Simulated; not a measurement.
CaPbCl6 in 7 trial structures

CaPbCl6 was placed in 7 structures, borrowed from other compounds or built from prototypes, and relaxed with PBEsol and then r2SCAN+rVV10, symmetry kept. Energies are static, from a final single point; gaps are the least over its mesh and special points. All cells are spin-unpolarised, without nuclear motion, and some may be hypothetical.

```tsv
start	ends in	volume (Å³/atom)	energy, r2SCAN+rVV10 (meV/atom)	gap, r2SCAN+rVV10 (eV)	shaken (PBEsol)
LaYMg6 type (No. 38)	Amm2	22.94	236	metal	falls 185 meV
LaAlH6 type (No. 166)	R-3m	35.35	65	1.53	distorts, same energy
MgZrF6 type (No. 225)	Fm-3m	35.90	142	1.00	falls 100 meV
ZrCrF6 type (No. 139)	Fm-3m	35.90	142	1.00	falls 100 meV
MgTiF6 type (No. 148)	R-3	26.70	0	1.88	returns (8 atoms)
KCrF6 type (No. 148)	R-3	29.35	37	1.78	returns (8 atoms)
TiCuF6 type (No. 2)	R-3	26.70	0	1.88	returns (8 atoms)
```
Energies count from the lowest cell; the last column tells what a randomly displaced small cell does when relaxed without symmetry, which tests only the distortions that fit it.

Of the symmetric cells the lowest is the one started from TiCuF6 type (No. 2), which ends in R-3 (No. 148), 37 meV an atom below the next (KCrF6 type (No. 148)). With PBEsol some shaken cells land within 15 meV an atom of the lowest symmetric one. Other structures, not tried here, could lie lower.

The start from MgTiF6 type (No. 148) relaxes into the same structure as TiCuF6 type (No. 2). The start from MgZrF6 type (No. 225) relaxes into the same structure as ZrCrF6 type (No. 139). The cells shaken are PBEsol's, whose volumes can differ from those tabled by ten per cent. The falls are PBEsol's, in meV an atom on the shaken cell's own mesh; a cell that falls isn't a minimum, and its place in the table may change once it distorts.

The cells in order of energy (the first three):
- TiCuF6 type (No. 2): R-3, 26.70 Å³ an atom. Around Ca lie 6 Cl at 2.75 Å; around Pb lie 6 Cl at 2.55 Å; around Cl lie 1 Pb at 2.55 Å and 1 Ca at 2.75 Å.
- KCrF6 type (No. 148): R-3, 29.35 Å³ an atom. Ca is surrounded by 6 Cl at 2.78 Å; Pb is surrounded by 6 Cl at 2.55 Å; Cl is surrounded by 1 Pb at 2.55 Å and 1 Ca at 2.78 Å.
- LaAlH6 type (No. 166): R-3m, 35.35 Å³ an atom. Around Ca lie 6 Cl at 2.78 Å; around Pb lie 6 Cl at 2.55 Å; around Cl lie 1 Pb at 2.55 Å and 1 Ca at 2.78 Å.

The lowest symmetric cell:
```xyz
8
Lattice="6.4132 0.0564 -0.0466 3.1575 5.5859 0.1033 0.0156 3.5712 6.0724" Properties=species:S:1:pos:R:3 pbc="T T T"
Ca    3.2144    1.8138    3.0129
Pb    0.0000    0.0000    0.0000
Cl    0.9300    1.8460    1.4900
Cl    8.6563    7.3675    4.6391
Cl    2.0905    3.7483    4.6052
Cl    7.4958    5.4652    1.5239
Cl    4.3368    3.8181    1.5092
Cl    5.2495    5.3954    4.6198
```

Spin-orbit coupling is left out; in compounds of Pb, Bi, Tl or Hg it can lower a gap by up to about 1 eV, split its edges or invert the bands.

For some runs the program warns that the potential is rough where the density is thin, which bears on the empty states there.

Wall time of the runs with 8 atoms in the input: r2SCAN+rVV10 single point (7 runs), 19 to 53 s each; PBEsol relaxation (14 runs), 12 s to 5.4 min each; r2SCAN+rVV10 relaxation (7 runs), 37 s to 1.8 min each. They ran on 4 threads of Arm Neoverse V1 or Arm Neoverse V2. Launch command: `dft run input.yaml --threads 4 --pin off --max-ram 4608MiB --backend cpu --events-out ev --progress --plain --runs-dir out`. Each time covers all that its run computed. The hosts were shared, so the times are rough. The program was a development build.
